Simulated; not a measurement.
**AsSe₂I: input and output**

The input, for the program (plane waves, PAW):

```yaml
crystal:
  lattice:
    - [6.257512, -0.014908, 0.062348]
    - [-0.18141, 6.231944, -0.041848]
    - [-0.028032, -0.338065, 6.272909]
  atoms:
    - { symbol: I, position: [0.279993, 0.726016, 0.063697], spin: 0.125 }
    - { symbol: I, position: [0.715011, 0.265509, 0.937926], spin: 0.125 }
    - { symbol: As, position: [0.187765, 0.251608, 0.448922], spin: 0.125 }
    - { symbol: As, position: [0.809448, 0.750812, 0.537751], spin: 0.125 }
    - { symbol: Se, position: [0.232261, 0.736049, 0.495894], spin: 0.125 }
    - { symbol: Se, position: [0.754675, 0.277108, 0.492955], spin: 0.125 }
    - { symbol: Se, position: [0.26243, 0.281291, 0.041044], spin: 0.125 }
    - { symbol: Se, position: [0.744568, 0.729873, 0.970909], spin: 0.125 }
kpoints:
  mp_grid: { grid: [3, 3, 3], shift: [0.0, 0.5, 0.0] }
magnetization:
  spin_polarized: true
scf:
  occupations: { method: fermi_dirac, width: 0.0439 }
  lower_state_search: "off"
  max_iter: 200
hamiltonian:
  pseudopotentials: { kind: paw }
  xc: pbe
basis:
  ecutwfc: 420
  fft_grid_basis: typed
total_charge: 1.0
output:
  forces: true
  stress: true
  eigenvalues: true
  bader: true
  populations: true
  elf: true
  write_potential: true
  volumetric_format: npy
  dos:
    e_range: [-12, 8]
    de: 0.05
    projected: { site_lists: { As: [As], I: [I], Se: [Se] } }
checkpoint:
  read: saved_state
```

The saved state is an earlier solution for the same cell, perhaps on another mesh. The state carries no moments; the state need not be the lowest.

Parts of the output:

```
SCF iter   1: F=—  Δρ=8.95e-4  dr2=9.64e-4  dr2_m=4.18e-4  M=0.002 μB ∫|m|=0.006 μB
SCF iter   2: F=—  Δρ=6.37e-4  dr2=6.00e-4  dr2_m=2.05e-4  M=0.002 μB ∫|m|=0.004 μB
SCF iter   3: F=—  Δρ=2.64e-4  dr2=1.18e-4  dr2_m=1.01e-4  M=0.001 μB ∫|m|=0.003 μB
SCF iter   4: F=—  Δρ=2.23e-4  dr2=2.40e-5  dr2_m=4.94e-5  M=0.001 μB ∫|m|=0.002 μB
SCF iter   5: F=—  Δρ=1.60e-4  dr2=1.12e-5  dr2_m=2.43e-5  M=0.000 μB ∫|m|=0.001 μB
SCF iter   6: F=—  Δρ=8.06e-5  dr2=1.77e-6  dr2_m=1.19e-5  M=0.000 μB ∫|m|=0.001 μB
SCF iter   7: F=—  Δρ=5.75e-5  dr2=7.80e-7  dr2_m=5.88e-6  M=0.000 μB ∫|m|=0.001 μB
SCF iter   8: F=—  Δρ=3.78e-5  dr2=3.40e-7  dr2_m=2.89e-6  M=0.000 μB ∫|m|=0.001 μB
SCF iter   9: F=—  Δρ=2.71e-5  dr2=7.65e-8  dr2_m=1.42e-6  M=0.000 μB ∫|m|=0.001 μB
SCF iter  10: F=—  Δρ=1.91e-5  dr2=5.61e-8  dr2_m=7.02e-7  M=0.000 μB ∫|m|=0.000 μB
SCF iter  11: F=-46617.7560 eV  Δρ=1.05e-6  dr2=1.92e-8  dr2_m=1.26e-9  M=0.000 μB ∫|m|=0.000 μB
SCF iter  12: F=-46617.7560 eV  Δρ=6.59e-7  dr2=1.17e-8  dr2_m=3.24e-10  M=0.000 μB ∫|m|=0.000 μB
SCF iter  13: F=-46617.7560 eV  Δρ=2.66e-7  dr2=2.36e-9  dr2_m=1.67e-11  M=0.000 μB ∫|m|=0.000 μB
Magnetization: 0.0000 μB (63.5000 up, 63.5000 down)
Absolute magnetization: 0.0000 μB (∫|ρ↑−ρ↓|, with the PAW one-centre terms)
Spin contamination: 0.0000 ħ² per cell (⟨S²⟩ above its minimum at these occupations)
Per-site moments (μB) at R_I (Å): [(1.571e-6, 1.1249), (-7.450e-7, 1.1591), (7.217e-8, 1.0801), (-9.947e-7, 1.0978), (2.452e-6, 1.0978), (-3.849e-8, 1.1267), (-5.463e-7, 1.0801), (8.326e-7, 1.1382)]
Free energy (F): -46617.7560 eV
Harris-Foulkes:  -46617.7560 eV  (|F-HF|=0.00e0)
Internal energy: -46617.7189 eV  (E = F + TS)
E sigma→0 (E₀):  -46617.7375 eV
Entropy (-TS):   -0.0371 eV (-4.637 meV/atom)
Fermi energy:    6.9336 eV
--- Per-component energies (eV) ---
  E_band       = -2985.6539
  E_kinetic    = 1026.5648
  E_local      = -18016.1250  (includes V_loc(G=0)·N_el)
  E_nonlocal   = -3905.6006
  E_hartree    = 9090.4221
  E_xc         = -812.9634
  E_vxc        = -783.5114  (∫ρ·V_xc dr)
  E_paw        = -20943.6630  (= ΣΔE_a)
  E_vpaw       = 512.1763  (= ΣTr[D̂ρ^β])
  E_aug_tail   = -0.0024  (compensation charges beyond the density's cutoff)
  E_ewald      = -13056.3514
  E_smearing   = -0.0371  (= −TS)
  E_deformation_potential = 11.9286  (in the stress; not in F)
--- Forces (eV/Å), atoms counted from 1 ---
  atom   1  I     -0.4413     0.6783    -1.3905
  atom   2  I      0.8184    -0.2869     0.9877
  atom   3  As    -0.8376     0.6720    -0.5926
  atom   4  As     0.8490    -0.7263     0.6723
  atom   5  Se    -1.5348    -0.7147     1.2087
  atom   6  Se     1.4170     0.7602    -0.8798
  atom   7  Se    -0.9958    -0.6876     1.1304
  atom   8  Se     0.7250     0.3050    -1.1361
--- Stress (GPa, compression-positive) ---
       -1.0858      -0.1946      -1.6509
       -0.1946      -6.7160       0.1346
       -1.6509       0.1346      -0.0502
  P = ⅓ Tr σ = -2.6174 GPa (-26.174 kbar)
--- Bader charges: 8 sites ---
  site symbol  charge [e]  shift [e]    m [muB]
     0      I      0.2900     0.0000     0.0000
     1      I      0.2591     0.0000     0.0000
     2     As      0.4631     0.0006     0.0000
     3     As      0.4647     0.0004     0.0000
     4     Se     -0.1545     0.0003     0.0000
     5     Se     -0.1655     0.0001     0.0000
     6     Se     -0.0684     0.0005     0.0000
     7     Se     -0.0885     0.0001     0.0000
```

Total energies depend on the potentials used, so only differences within one code and one set of settings carry meaning.

Origin: a cell with some sites substituted, so it need not be a known compound. Caveats: the k mesh is coarse if the cell is a metal; atoms or cell far from equilibrium; charged cell with a uniform background.

The run behind this (8 atoms in its input) needed 3.1 min (wall time) on one thread (processor not recorded). The program was a development build.
